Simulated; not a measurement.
# Calculated with an electronic-structure code: AuI3, settings compared

Launch command:

```bash
dft run input.yaml --threads 1 --pin off --max-ram 2560MiB --backend cpu --events-out ev --progress --plain --runs-dir out
```

input.yaml:

```yaml
crystal:
  lattice:
    - [3.537244, 6.126685, 0.0]
    - [-3.537244, 6.126685, 0.0]
    - [0.0, -4.084456, 7.012978]
  atoms:
    - { symbol: Au, position: [0.1985, 0.1985, 0.5955] }
    - { symbol: Au, position: [0.8015, 0.8015, 0.4045] }
    - { symbol: I, position: [0.4307, 0.067, 0.2466] }
    - { symbol: I, position: [0.7489, 0.4307, 0.2466] }
    - { symbol: I, position: [0.067, 0.7489, 0.2466] }
    - { symbol: I, position: [0.5693, 0.933, 0.7534] }
    - { symbol: I, position: [0.2511, 0.5693, 0.7534] }
    - { symbol: I, position: [0.933, 0.2511, 0.7534] }
  symmetry: { tolerance: 0.0003 }
kpoints:
  mp_grid: { grid: [3, 3, 3], shift: [0, 0, 0] }
magnetization:
  spin_polarized: false
scf:
  occupations: { method: fermi_dirac }
hamiltonian:
  pseudopotentials: { kind: paw }
  xc: pbe
basis:
  ecutwfc: 420
output:
  forces: true
  stress: true
  eigenvalues: true
```

Origin of the cell: a known structure type with other elements, at an estimated volume, so it need not be a known compound.

The smearing width isn't typed, so it takes its default of 0.1 eV.

Output of this run (shortened):

```
SCF iter   1: F=—  HF=-71373.579884 eV  Δρ=2.35e-3  dr2=1.36e-2  defer=24
SCF iter   2: F=—  HF=-71373.583767 eV  Δρ=9.55e-4  dr2=3.60e-3  defer=30
SCF iter   3: F=—  HF=-71373.583131 eV  Δρ=3.42e-4  dr2=6.02e-4  defer=30
SCF iter   4: F=—  HF=-71373.583013 eV  Δρ=6.74e-5  dr2=1.10e-5  defer=30
SCF iter   5: F=—  HF=-71373.582981 eV  Δρ=2.25e-5  dr2=1.58e-6  defer=30
SCF iter   6: F=—  HF=-71373.582982 eV  Δρ=8.42e-6  dr2=1.85e-7  defer=30
SCF iter   7: F=-71373.582982 eV  HF=-71373.582982 eV  Δρ=1.91e-6  dr2=1.46e-8
SCF 1 converged in 7 iterations: F = -71373.582982 eV  dr2 = 1.46e-8
SCF converged after 7 iterations
Free energy (F): -71373.582982 eV
Harris-Foulkes:  -71373.582982 eV  (|F-HF|=1.94e-9)
Internal energy: -71373.291653 eV  (E = F + TS)
E sigma→0 (E₀):  -71373.437317 eV
Entropy (-TS):   -0.291329 eV (-36.416 meV/atom)
Fermi energy:    6.216919 eV
--- Per-component energies (eV) ---
  E_band       = -3216.756815
  E_kinetic    = 2343.881522
  E_local      = -19596.148251  (includes V_loc(G=0)·N_el)
  E_nonlocal   = -399.710619
  E_hartree    = 9483.391947
  E_xc         = -1221.677207
  E_vxc        = -1318.064849  (∫ρ·V_xc dr)
  E_paw        = -48306.120659  (= ΣΔE_a)
  E_vpaw       = -3213.514748  (= ΣTr[D̂ρ^β])
  E_aug_tail   = 0.002809  (compensation charges beyond the density's cutoff)
  E_ewald      = -13676.911196
  E_smearing   = -0.291329  (= −TS)
  Σ components = -71373.582982   (vs F -71373.582982, Δ=0.00e0)
--- Forces (eV/Å), atoms counted from 1 ---
  atom   1  Au     0.000000    -0.000000    -2.301246
  atom   2  Au    -0.000000     0.000000     2.301246
  atom   3  I     -1.939780    -0.126983    -0.532207
  atom   4  I      1.079861    -1.616407    -0.532207
  atom   5  I      0.859919     1.743391    -0.532207
  atom   6  I      1.939780     0.126983     0.532207
  atom   7  I     -1.079861     1.616407     0.532207
  atom   8  I     -0.859919    -1.743391     0.532207
  max |Σ_I F_I| component: 2.22e-16 eV/Å
--- Stress (GPa, compression-positive) ---
        6.121244       0.000000      -0.000000
       -0.000000       6.121244      -0.000000
        0.000000      -0.000000       1.890451
  P = ⅓ Tr σ = 4.7110 GPa (47.110 kbar)
```

The same input was run again with these changes:

1. `kpoints.mp_grid.grid` [3, 3, 3] → [2, 2, 2]; `hamiltonian.dispersion` default → d3bj; `hamiltonian.hubbard` default → { sites: [{ species: Au, l: d, u_eff: 1.0 }], double_counting: fll }
2. `scf.algorithm` default → direct_min; `scf.occupations.width` default → 0.1
3. `scf.initial_density.chi_scale` default → 0.3; `scf.occupations.method` fermi_dirac → gaussian; `scf.occupations.width` default → 0.3; `crystal.symmetry` { tolerance: 0.0003 } → { detect: false }
4. `scf.max_iter` default → "yes please"

```tsv
run	end	SCF iterations	P (GPa)	max force component (eV/Å)	gap on mesh (eV)	moment (μB)	ΔE(σ→0) (meV/atom)
base	converged	7	4.71	2.301	none	–	0
1	converged	11	3.33	2.286	none	–	–
2	converged	7	4.71	2.301	none	–	0.00
3	converged	10	4.77	2.330	–	–	0.59
4	input refused	0	–	–	–	–	–
```

Energies are compared only where functional, datasets, charge and starting cell are the same.

Not properties of the system: run 1 (too coarse or loose: `kpoints.mp_grid.grid` = [2, 2, 2]).

Caveats of the base run: no spin-orbit coupling, though heavy elements are present; the k mesh is coarse if the cell is a metal.

Run 3: wide smearing.

Time of the base run: 13 s on 1 thread of Arm Neoverse N1, on a shared host, peak memory 0.55 GiB, from the program's own first density.
